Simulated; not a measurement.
Theory: DFT PBE, scalar-relativistic, plane waves, PAW. Settings: cutoff 420 eV, Γ-centred meshes spaced at most about 0.3 Å⁻¹, and about 0.25 Å⁻¹ or finer for metals (2π included), Gaussian smearing. Collinear spin in cells that started with moments and kept them past the coarse steps, no spin elsewhere.

Temperature and zero-point effects are left out. All come from trial cells, and lower structures may exist.

Task: Order these relaxed structures of Ta2TiN3 by energy, lowest first, with the energy over the lowest of them.
A.

```
CELL_PARAMETERS angstrom
5.17921 0.00000 0.00000
-2.58960 4.48533 0.00000
0.00000 0.00000 2.91414
ATOMIC_POSITIONS crystal
Ti 0.00000 0.00000 0.00000
Ta 0.33333 0.66667 0.50000
Ta 0.66667 0.33333 0.50000
N 0.38480 0.00000 0.00000
N 0.61520 0.61520 0.00000
N 0.00000 0.38480 0.00000
```

B.

```
CELL_PARAMETERS angstrom
2.93973 0.00000 0.00000
-1.46986 2.54588 0.00000
0.00000 0.00000 8.48359
ATOMIC_POSITIONS crystal
Ti 0.33333 0.66667 0.00000
Ta 0.33333 0.66667 0.32882
Ta 0.33333 0.66667 0.67118
N 0.00000 0.00000 0.83639
N 0.00000 0.00000 0.16361
N 0.00000 0.00000 0.50000
```

C.

```
CELL_PARAMETERS angstrom
5.08062 0.00000 0.00000
-2.54031 4.39994 0.00000
0.00000 0.00000 2.83855
ATOMIC_POSITIONS crystal
Ti 0.00000 0.00000 0.50000
Ta 0.33333 0.66667 0.50000
Ta 0.66667 0.33333 0.50000
N 0.33380 0.33380 0.00000
N 0.00000 0.66620 0.00000
N 0.66620 0.00000 0.00000
```

Result: A (0 meV/atom), B (34 meV/atom), C (55 meV/atom). Forms: A P-62m; B Ti and Ta ordered on tungsten carbide sites, P-6m2; C Ti and Ta ordered on tungsten carbide sites, P-62m. Counting N atoms around Ta and Ti (those within 1.25 times the shortest such distance or 1.15 times the sum of covalent radii): A has Ta 6, Ti 3; B has Ta 6, Ti 6; C has Ta 6, Ti 6.

These runs have no spin–orbit coupling, which can matter for Ta. Cells relaxed within their symmetry can be saddle points. Some structure types and database cells were kept out of the candidates from the start, so a known form may be missing.

Timing: 3 of the runs behind this (PBE cell relaxation; inputs of 6 atoms) needed 59 s to 1.8 min of wall time each, on one thread of Intel Xeon 6975P-C (Granite Rapids). Launch command: `dft run input.yaml --threads 1 --pin off --max-ram 2560MiB --backend cpu --events-out ev --progress --plain --runs-dir out`. The hosts were shared with other jobs. The program was a development build.
